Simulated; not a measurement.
# Sr started on a Zn site in zincblende ZnS, 64 atoms, charge +1

Theory: DFT, PBEsol, PAW, plane waves.

Command:

```sh
dft run in.yaml --threads 8 --pin off --max-ram 118750MiB --runs-dir r --events-out ev --progress --plain --backend cuda --devices 0,
```

The input less its lattice and atoms (starting moments on atoms near the defect: 1 μB in all):

```yaml
crystal:
  symmetry: { detect: false }
kpoints:
  mp_grid: { grid: [1, 1, 1], shift: [0.25, 0.25, 0.25] }
hamiltonian:
  xc: pbesol
total_charge: 1
magnetization:
  spin_polarized: true
scf:
  occupations: { method: fermi_dirac, width: 0.01 }
relax:
  f_tol: 0.03
  max_steps: 80
  escape_saddle: false
  adjacent_minimum: "off"
output:
  forces: true
  eigenvalues: true
  populations: true
  charged_corrections: { epsilon: 8.3 }
```

Start:

```
Zn Sr S
1.0
    10.71254    0.00000    0.00000
     0.00000   10.71254    0.00000
     0.00000    0.00000   10.71254
Zn Sr S
31 1 32
Direct
  0.99943 0.00165 0.99633
  0.99960 0.99987 0.50296
  0.00103 0.49939 0.00277
  0.00285 0.50133 0.50010
  0.49877 0.00027 0.99810
  0.49804 0.00250 0.49750
  0.50052 0.50327 0.99821
  0.24760 0.24989 0.99814
  0.25175 0.24758 0.50294
  0.25045 0.75017 0.99791
  0.25439 0.75108 0.50052
  0.74874 0.25281 0.99727
  0.75392 0.24970 0.50136
  0.74920 0.74836 0.00281
  0.74899 0.74752 0.50216
  0.25256 0.00358 0.25181
  0.24875 0.00144 0.74837
  0.25196 0.49930 0.24981
  0.25395 0.49991 0.74904
  0.75409 0.00331 0.24992
  0.75036 0.99939 0.75074
  0.75264 0.50278 0.25124
  0.75261 0.50101 0.75033
  0.00092 0.25254 0.25316
  0.00150 0.24850 0.74917
  0.00384 0.75123 0.25053
  0.00108 0.75101 0.74850
  0.49909 0.25188 0.24841
  0.49797 0.25411 0.74950
  0.49693 0.75152 0.24791
  0.50005 0.75090 0.74786
  0.49855 0.49927 0.50251
  0.12628 0.12141 0.12246
  0.12373 0.12266 0.62547
  0.12288 0.62301 0.12515
  0.12435 0.62909 0.62751
  0.62763 0.12467 0.12598
  0.62833 0.12368 0.62340
  0.62626 0.62593 0.12613
  0.62501 0.62540 0.62288
  0.37517 0.37433 0.12613
  0.37391 0.37625 0.62425
  0.37318 0.87188 0.12966
  0.37886 0.87434 0.62368
  0.87563 0.37235 0.12349
  0.87504 0.37583 0.62243
  0.87517 0.87332 0.12654
  0.87674 0.87803 0.62700
  0.37242 0.12739 0.37309
  0.37753 0.12641 0.87595
  0.37341 0.62389 0.37574
  0.37372 0.62565 0.87917
  0.87652 0.12749 0.37501
  0.87522 0.12461 0.87283
  0.87205 0.62211 0.37769
  0.87539 0.62496 0.87916
  0.12720 0.37505 0.37628
  0.12469 0.37744 0.87026
  0.12496 0.87316 0.37616
  0.12213 0.87761 0.87659
  0.62376 0.37638 0.37168
  0.62425 0.37301 0.87737
  0.62540 0.87526 0.37231
  0.62437 0.87268 0.87380
```

Steps:

```json
{"step": "start", "energy less the first (eV)": "0.000", "largest force component (eV/Å)": "3.671"}
{"step": "1", "energy less the first (eV)": "-3.072", "largest force component (eV/Å)": "1.499"}
{"step": "2", "energy less the first (eV)": "-4.182", "largest force component (eV/Å)": "0.202"}
{"step": "3", "energy less the first (eV)": "-4.216", "largest force component (eV/Å)": "0.157"}
{"step": "4", "energy less the first (eV)": "-4.226", "largest force component (eV/Å)": "0.024"}
```

A structure on the way, about -4.18 eV from the start:

```
Zn Sr S
1.0
    10.71254    0.00000    0.00000
     0.00000   10.71254    0.00000
     0.00000    0.00000   10.71254
Zn Sr S
31 1 32
Direct
  0.99955 0.00099 0.99893
  0.99952 0.99936 0.50090
  0.00035 0.49994 0.00140
  0.00187 0.50119 0.50015
  0.49959 0.00018 0.99986
  0.50066 0.00123 0.49885
  0.50075 0.50184 0.99962
  0.24811 0.24962 0.99965
  0.24564 0.24410 0.50068
  0.24943 0.75114 0.99930
  0.24697 0.75637 0.50055
  0.74966 0.25082 0.99919
  0.75676 0.24523 0.50089
  0.75052 0.75027 0.00189
  0.75420 0.75416 0.50016
  0.25012 0.00228 0.24993
  0.24930 0.00043 0.75065
  0.24660 0.49974 0.24475
  0.24617 0.50117 0.75551
  0.75244 0.00101 0.24941
  0.74999 0.00019 0.75105
  0.75707 0.50141 0.24581
  0.75712 0.50064 0.75553
  0.00122 0.25087 0.25076
  0.00020 0.24929 0.75067
  0.00188 0.75187 0.24961
  0.00054 0.75100 0.75014
  0.50043 0.24609 0.24324
  0.50036 0.24643 0.75528
  0.49983 0.75645 0.24454
  0.50012 0.75629 0.75446
  0.50051 0.49775 0.49885
  0.12432 0.12451 0.12431
  0.12205 0.12154 0.62632
  0.12223 0.62576 0.12252
  0.12534 0.62672 0.62599
  0.62689 0.12124 0.12181
  0.62570 0.12527 0.62491
  0.62562 0.62527 0.12565
  0.64376 0.64357 0.64478
  0.37459 0.37448 0.12370
  0.35508 0.35582 0.64513
  0.37306 0.87778 0.12267
  0.37561 0.87618 0.62524
  0.87805 0.37273 0.12196
  0.87585 0.37509 0.62491
  0.87571 0.87507 0.12495
  0.87686 0.87757 0.62651
  0.37479 0.12572 0.37403
  0.37421 0.12233 0.87778
  0.35594 0.64453 0.35618
  0.37468 0.62625 0.87586
  0.87895 0.12249 0.37375
  0.87447 0.12511 0.87482
  0.87574 0.62551 0.37499
  0.87813 0.62675 0.87884
  0.12598 0.37493 0.37515
  0.12172 0.37438 0.87686
  0.12244 0.87817 0.37423
  0.12436 0.87570 0.87553
  0.64622 0.35450 0.35411
  0.62543 0.37521 0.87512
  0.62589 0.87553 0.37395
  0.62619 0.87728 0.87839
```

End:

```
Zn Sr S
1.0
    10.71254    0.00000    0.00000
     0.00000   10.71254    0.00000
     0.00000    0.00000   10.71254
Zn Sr S
31 1 32
Direct
  0.00060 0.00060 0.00029
  0.99949 0.99961 0.50104
  0.99958 0.50052 0.99902
  0.00115 0.50081 0.50065
  0.50078 0.99968 0.99892
  0.50084 0.00120 0.50063
  0.50091 0.50085 0.00082
  0.25020 0.25013 0.00107
  0.24415 0.24398 0.50127
  0.25004 0.75147 0.00001
  0.24434 0.75806 0.50178
  0.75144 0.24998 0.00011
  0.75792 0.24437 0.50193
  0.75094 0.75093 0.00042
  0.75482 0.75477 0.50077
  0.25027 0.00157 0.25012
  0.25014 0.00052 0.75116
  0.24334 0.50093 0.24318
  0.24516 0.50140 0.75741
  0.75149 0.00031 0.24999
  0.75098 0.00052 0.75083
  0.75814 0.50138 0.24458
  0.75512 0.50050 0.75488
  0.00145 0.25021 0.25010
  0.00055 0.25007 0.75115
  0.00031 0.75149 0.24995
  0.00057 0.75096 0.75077
  0.50129 0.24350 0.24341
  0.50174 0.24499 0.75738
  0.50144 0.75821 0.24424
  0.50064 0.75487 0.75472
  0.49417 0.49489 0.49152
  0.12523 0.12528 0.12496
  0.12128 0.12123 0.62703
  0.12080 0.62743 0.12063
  0.12587 0.62583 0.62580
  0.62743 0.12082 0.12072
  0.62592 0.12571 0.62580
  0.62585 0.62577 0.12599
  0.64123 0.64099 0.64128
  0.37545 0.37540 0.12586
  0.35362 0.35337 0.64843
  0.37366 0.87959 0.12137
  0.37544 0.87627 0.62577
  0.87939 0.37366 0.12152
  0.87631 0.37538 0.62579
  0.87548 0.87549 0.12482
  0.87753 0.87751 0.62681
  0.37544 0.12616 0.37513
  0.37392 0.12217 0.87877
  0.35127 0.65040 0.35141
  0.37544 0.62598 0.87606
  0.87939 0.12182 0.37365
  0.87559 0.12501 0.87522
  0.87618 0.62598 0.37530
  0.87751 0.62694 0.87740
  0.12612 0.37539 0.37520
  0.12212 0.37384 0.87880
  0.12166 0.87952 0.37360
  0.12504 0.87560 0.87520
  0.65014 0.35168 0.35201
  0.62606 0.37538 0.87610
  0.62597 0.87614 0.37530
  0.62696 0.87740 0.87734
```

Self-consistency was reached.

Time: 12 s of wall time on one NVIDIA GB300 with 8 processor threads, on a host shared with other runs; peak host memory 1.9 GiB.

(1) How much energy did the relaxation gain, and which atom moved most?

The moment started at 1 μB and ended at 0.7 μB; no other spin state is shown. The one k point has no symmetry partners, which can distort the end along one axis.

Results:

(1) 4.23 eV in 4 steps, from a start with small random displacements; atom 51 (S) moved 0.45 Å, the median atom 0.05 Å (drift of the whole cell removed).
